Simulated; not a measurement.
An input:

```yaml
crystal:
  lattice:
    - [-2.7952335717, 2.4335415406, 1.1781827458]
    - [2.4335415406, -2.7952335717, 1.1781827458]
    - [2.0414042411, 2.0414042411, -1.8406223632]
  atoms:
    - { symbol: Co, position: [0.9889355944, 0.0110644056, 1.0] }
    - { symbol: Co, position: [0.7610644056, 0.2389355944, 0.5] }
hamiltonian:
  xc: pbesol
  pseudopotentials:
    kind: paw
    paw:
      Co: "pseudopotentials/Co.paw"
basis:
  ecutwfc: 420
  fft_grid_basis: typed
kpoints:
  mp_grid: { grid: [21, 21, 15], shift: [0, 0, 0] }
magnetization:
  spin_polarized: false
scf:
  occupations: { method: fermi_dirac, width: 0.1 }
  lower_state_search: "off"
output:
  stress: true
```

and its output:

```
Warning: 4 symmetry operations that the atoms keep within the bar at which the run's group was sought (crystal.symmetry.tolerance 1.0e-5, or twice it) were not taken beside the 4 unitary ones that the detection took (of a slab, those that keep its plane). If the more symmetric cell is meant, write the vectors of crystal.lattice to more decimals, or, with the positions in fractional coordinates, give it by lengths and angles (which lays the cell in the standard orientation, to which the deck's other Cartesian keys then refer), with the lengths that are meant to be equal typed equal, the angles likewise, and each angle that the symmetry fixes typed at its exact value (of a frozen-density pass: in the run whose state it reads). The detection then takes those 4 too, where the atoms keep them as a group. The lattice (crystal.lattice as typed, or as saved on a frozen-density pass laid at its state's geometry) misses each of them by more than the tolerance, the farthest off changing a squared length by the fraction 6.9e-5. The run does not impose them: its cell is that one, or, where this deck is also told that its lattice was moved onto its group, that cell laid onto the operations that were taken. If the cell is strained on purpose, what lies past the tolerance is rightly left out.
Warning: the record states the generating functional pbe (its physics header spells it `PBE`), which answers neither for hamiltonian.xc's functional nor for the pbesol family's — results may be inconsistent (PPs are generated against a specific XC)
Engine: dft, aarch64-unknown-linux-gnu
Pseudopotentials: kind: paw
Pseudopotential: Co, paw, valence charge 17, recommended cutoff 420 eV (normal) 
Functional definition: PBEsol
  exchange = pbesol_x
  correlation = pbesol_c
Crystal: 2 atoms, lattice volume = 21.671 Å³
Basis set: ecut = 420 eV, 421 PW (Γ)
Bands: 21, of which v1, the nominal top of the filled ones, is band 17 counted from 1 (16 counted from 0)
Symmetry: 4 space group operations
Space group: C2/c (ITA 15), of the structure as read, at distance tolerance 2.8e-5 Å
k-points: 1738 of 6615
Non-local potential: Co, projectors of the file, l = 0: 3, l = 1: 2, l = 2: 3, l = 3: 1
PAW form: soft (Blöchl's): semilocal exchange-correlation on the pseudo side does not see the compensation charge
PAW frozen core: Co, regenerated for the run's functional, and the local potential with it (the file was generated under x = pbe(κ = 0.804, μ = 0.2195149727645171), c = pbe(β = 0.06672455060314922))
PAW one-centre angular grid: Co, 590 points (default); XC on 64 Gauss nodes
Initial density: superposition of atomic densities (neutral atoms: chi_scale 0, normalization atom), corrected by the library's trained network
Initial wavefunctions: pseudopotential atomic-orbital guess
Functional: x = pbesol(κ = 0.804, μ = 0.12345679012345678), c = pbesol(β = 0.046)
SCF iter   1: F=—  HF=-10185.237833 eV  |F-HF|=—  |Δ(HF+E_count)|=         —  Δρ=2.74e-2  dr2=8.09e-2  ethr=1.77e-3  ⟨swp⟩=4.2  Hψ=133595  notcnv=0
SCF iter   2: F=—  HF=-10185.223737 eV  |F-HF|=—  |Δ(HF+E_count)|=   1.41e-2  Δρ=1.01e-2  dr2=1.23e-2  ethr=2.38e-4  ⟨swp⟩=2.0  Hψ=54370  notcnv=0
SCF iter   3: F=—  HF=-10185.221534 eV  |F-HF|=—  |Δ(HF+E_count)|=   2.20e-3  Δρ=1.13e-3  dr2=1.30e-4  ethr=3.61e-5  ⟨swp⟩=2.4  Hψ=50268  notcnv=0
SCF iter   4: F=—  HF=-10185.221511 eV  |F-HF|=—  |Δ(HF+E_count)|=   2.28e-5  Δρ=3.78e-4  dr2=1.19e-5  ethr=3.83e-7  ⟨swp⟩=2.0  Hψ=53696  notcnv=0
SCF iter   5: F=—  HF=-10185.221511 eV  |F-HF|=—  |Δ(HF+E_count)|=   6.46e-7  Δρ=1.20e-4  dr2=7.70e-7  ethr=3.51e-8  ⟨swp⟩=2.0  Hψ=51484  notcnv=0
SCF iter   6: F=—  HF=-10185.221512 eV  |F-HF|=—  |Δ(HF+E_count)|=   8.11e-7  Δρ=4.66e-5  dr2=6.23e-7  ethr=2.94e-10  ⟨swp⟩=5.0  Hψ=162754  notcnv=0
SCF iter   7: F=-10185.221511 eV  HF=-10185.221511 eV  |F-HF|=2.96e-9  |Δ(HF+E_count)|=   2.00e-7  Δρ=8.37e-6  dr2=3.76e-9  ethr=2.94e-10  ⟨swp⟩=3.0  Hψ=154982  notcnv=0
SCF 1 converged in 7 iterations: F = -10185.221511 eV  dr2 = 3.76e-9
SCF converged after 7 iterations
Free energy (F): -10185.221511 eV
Harris-Foulkes:  -10185.221511 eV  (|F-HF|=2.96e-9)
Internal energy: -10185.069891 eV  (E = F + TS)
E sigma→0 (E₀):  -10185.145701 eV
Entropy (-TS):   -0.151621 eV (-75.810 meV/atom)
Fermi energy:    18.445127 eV
--- Per-component energies (eV) ---
  E_band       = -492.313805
  E_kinetic    = 911.404076
  E_local      = -5767.317401  (includes V_loc(G=0)·N_el)
  E_nonlocal   = 910.141154
  E_hartree    = 2418.797174
  E_xc         = -316.109372
  E_vxc        = -409.853433  (∫ρ·V_xc dr)
  E_paw        = -2964.695347  (= ΣΔE_a)
  E_vpaw       = -974.287538  (= ΣTr[D̂ρ^β])
  E_aug_tail   = 0.000124  (compensation charges beyond the density's cutoff)
  E_ewald      = -5377.667137
  E_core_change = 0.376838  (= ΣΔE_core)
  E_smearing   = -0.151621  (= −TS)
  E_closure    = 0.000000  (closes the sum)
  Σ components = -10185.221511   (vs F -10185.221511, Δ=0.00e0)
--- Stress (GPa, compression-positive) ---
       -9.648624       0.110012      -0.161782
        0.110012      -9.648624      -0.161782
       -0.161782      -0.161782      -8.554515
  P = ⅓ Tr σ = -9.2839 GPa (-92.839 kbar)
```

The PBEsol equation of state behind this (2 atoms in its input) needed 32 s on 2 threads of Arm Neoverse V1. The host was shared with other jobs. The program was a development build.
